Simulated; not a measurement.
47Ti NMR of the central transition in TiH8N2F6

Cell: an entry of the Crystallography Open Database (COD), ions relaxed with PBE at fixed cell.

Space group P-3m1 (No. 164); a = 5.9200, c = 4.7020 Å, γ = 120.00°.

```
site  Wyckoff  site symmetry       x       y       z
  Ti       1a           -3m.  0.0000  0.0000  0.0000
  H2       2d            3m.  0.6667  0.3333  0.9106
  H4       6i            .m.  0.7610  0.5220  0.6163
   N       2d            3m.  0.6667  0.3333  0.6919
   F       6i            .m.  0.3030  0.1515  0.2276
```

One atom of each set is listed.

The numbers come from a DFT calculation (HSE06, plane waves and PAW, scalar-relativistic, 420 eV cutoff, Γ-centred 3×3×3 k-points, Fermi–Dirac smearing 0.02 eV).

47Ti has I = 5/2 and Q = 302.0 mb (Pyykkö 2018); at 16.4 T its Larmor frequency is ν₀ = 39.4 MHz. Only the quadrupole interaction is simulated: positions count from each site's isotropic chemical shift, and J coupling is left out, as are shift anisotropy and dipolar coupling, which fast spinning averages.

Task: What does the 47Ti spectrum (fast magic-angle spinning) show for each site?

Result: 

| site | first shell | C_Q (MHz) | η | P_Q (MHz) | δ_QIS (ppm) | breadth (kHz) |
| --- | --- | --- | --- | --- | --- | --- |
| Ti | 6 F at 1.89 Å | 4.44 | 0.00 | 4.44 | -76.2 | 6.44 |

δ_QIS = −(ν_Q²/30ν₀²)[I(I+1) − 3/4](1 + η²/3) × 10⁶ ppm with ν_Q = 3|C_Q|/[2I(2I−1)]; it falls as 1/B₀² in ppm, and the breadth as 1/B₀ in kHz.

An axis of threefold or higher order runs through Ti, so V_zz lies along it and η is zero.

The largest force is 0.5 eV/Å, so the atoms aren't at the calculated equilibrium and relaxing them would move these values. The entry's hydrogen positions were far off; the other atoms hardly move on relaxation.

Time and hardware: the run behind this (17 atoms in its input) took 83 s on one thread of Arm Neoverse V1, with a peak memory of 1.4 GiB. Command: `dft run input.yaml --threads 1 --pin off --max-ram 3072MiB --backend cpu --events-out ev --progress --plain --runs-dir out`. The host was shared, so the time is rough. The program was a development build.
